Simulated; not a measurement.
# TiSn₂O₆ (C2) at 2 levels of theory

One geometry, relaxed with PBE; plane waves with PAW potentials, scalar-relativistic. No spin polarisation. Gaps are the least over mesh and band path; pressure is positive in compression.

```yaml
crystal:
  lattice:
    - [4.96425, -2.74929, -0.00868]
    - [4.96425, 2.74929, -0.00868]
    - [-0.12792, 0.00000, 6.31514]
  atoms:
    - { symbol: Ti, position: [0.44271, 0.55729, 0.00000] }
    - { symbol: Sn, position: [0.00481, 0.45869, 0.32667] }
    - { symbol: Sn, position: [0.54131, 0.99519, 0.67333] }
    - { symbol: O, position: [0.38858, 0.88028, 0.89709] }
    - { symbol: O, position: [0.70035, 0.42536, 0.21369] }
    - { symbol: O, position: [0.90959, 0.68172, 0.58969] }
    - { symbol: O, position: [0.31828, 0.09041, 0.41031] }
    - { symbol: O, position: [0.11972, 0.61142, 0.10291] }
    - { symbol: O, position: [0.57464, 0.29965, 0.78631] }
```

```csv
level,cutoff (eV),k mesh,gap (eV),pressure (GPa)
PBE,420,6×6×4,2.79,0.0
```

Question: What comes out on the same cell with r2SCAN?

Answer:
```csv
level,cutoff (eV),k mesh,gap (eV),pressure (GPa)
r2SCAN,500,6×6×4,3.31,-3.6
```

The structure comes from a generated guess; another structure or a mixture of phases may lie lower.

Wall-clock times with 9 atoms in the input, where recorded: PBE cell relaxation, 37 s; PBE single point, 79 s; r2SCAN single point, 1.9 min. They ran on 4 threads of Arm Neoverse V2. Each time covers all that its run computed. The hosts were shared with other jobs. The program was a development build.
